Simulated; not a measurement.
ZrO2 under strain — Zr-91 nuclear quadrupole resonance

Cell: a measured structure from the Crystallography Open Database (COD), relaxed with PBE at fixed cell and then changed (z compressed by 2 %, ions relaxed).

```
CELL_PARAMETERS angstrom
3.59610 0.00000 0.00000
0.00000 3.59610 0.00000
0.00000 0.00000 5.07346
ATOMIC_POSITIONS crystal
Zr 0.00000 0.00000 0.00000
Zr 0.50000 0.50000 0.50000
O 0.00000 0.50000 0.20741
O 0.00000 0.50000 0.70741
O 0.50000 0.00000 0.29259
O 0.50000 0.00000 0.79259
```

Atom numbers follow the list; atoms alike are taken as one site, whose name carries the number of the first.

The numbers come from a DFT calculation (PBE, plane waves and PAW, scalar-relativistic, 420 eV cutoff, Γ-centred 8×8×6 k-points, Fermi–Dirac smearing 0.02 eV).

Zr-91: I = 5/2, Q = -176.0 mb (year-2017 value). Static lattice, zero field.

**Question.** The simulated lines lie at 3.04, 6.08 MHz. What are |C_Q|, η and |V_zz| at Zr?

**Answer.** For I = 5/2 and η = 0 the lines are 3|C_Q|/20 and twice that; η pulls their ratio below 2. Here |C_Q| = 20.3 MHz, η = 0.00 and |V_zz| = 4.76 × 10²¹ V/m². The calculation gives V_zz positive; the lines don't show the sign. The site has 8 O at 2.08–2.33 Å.

An axis of threefold or higher order runs through Zr, so V_zz lies along it and η is zero.

Without spin–orbit coupling (the program notes it for Zr) the gradients can shift by some per cent, and by up to a factor of two, as the program warns. At this changed cell the PBE pressure is 9 GPa.

The run behind this (6 atoms in its input) took 12 s of wall time on one thread of Intel Xeon 6975P-C (Granite Rapids), with a peak memory of 0.5 GiB. The command was `dft run input.yaml --threads 1 --pin off --max-ram 3072MiB --backend cpu --events-out ev --progress --plain --runs-dir out`. The host was shared with other jobs. The program was a development build.
